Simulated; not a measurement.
## CdTe3 polymorphs, one row open

Level of theory: DFT PBE, scalar-relativistic, plane waves, PAW. All cells share a 420 eV cutoff and Γ-centred k meshes spaced about 0.3 Å⁻¹ or finer (0.25 for metals, 2π included). No spin polarisation.

All energies are static (0 K, no zero-point motion). Rows are sorted by volume; energies count from the lowest form computed. Coordination counts Te atoms around Cd (those within 1.25 times the shortest such distance or 1.15 times the sum of covalent radii).

```csv
row,form,source,atoms,coordination,V (Å³/atom),gap on mesh (eV),ΔE (meV/atom)
1,I4/mmm,invented,4,Cd 6,30.7,0,?
2,Im-3m,invented,4,Cd 6,30.7,0,0
3,P4/mmm,invented,4,Cd 6,30.8,0,3
4,P-42_1m,invented,8,Cd 4,35.8,0,61
5,P4/nmm,invented,8,Cd 4,39.0,0,53
```

The cell of row 1:

Space group I4/mmm (No. 139). a = 4.463 Å, b = 4.463 Å, c = 12.343 Å, α = 90.00°, β = 90.00°, γ = 90.00°
| atom | site | symmetry | x | y | z |
| --- | --- | --- | --- | --- | --- |
| Cd | 2a | 4/mmm | 0.0000 | 0.0000 | 0.0000 |
| Te | 4e | 4mm | 0.0000 | 0.0000 | 0.2464 |
| Te | 2b | 4/mmm | 0.5000 | 0.5000 | 0.0000 |

Task: How far above the lowest form does the open row lie?

Result: 35 meV/atom, which puts it above row 3 and below row 5. Counting Te atoms around Cd, row 1 and the lowest form (row 2) both have Cd 6.

An observed structure of this formula, if there is one, may be missing.

For metals, differences of a few meV/atom aren't resolved. Weakly bound directions are ill-defined at this level, which has no dispersion term (P4/nmm), and this can change margins and order among such cells. These runs have no spin–orbit coupling, which can matter for Te. Cells relaxed within their symmetry can be saddle points. Some types were kept out of the candidates beforehand, so the set may lack a known form.

Wall times, where recorded: PBE cell relaxation (10 runs, 4 to 8 atoms), 7.8 s to 2.8 min each on one thread; PBE phonon run, 2.3 min on 3 threads. They ran on Intel Xeon 6975P-C (Granite Rapids). Launch command of the longest: `dft run input.yaml --threads 1 --pin off --max-ram 2560MiB --backend cpu --events-out ev --progress --plain --runs-dir out`. Each time covers all that its run computed. The hosts were shared with other jobs. The program was a development build.
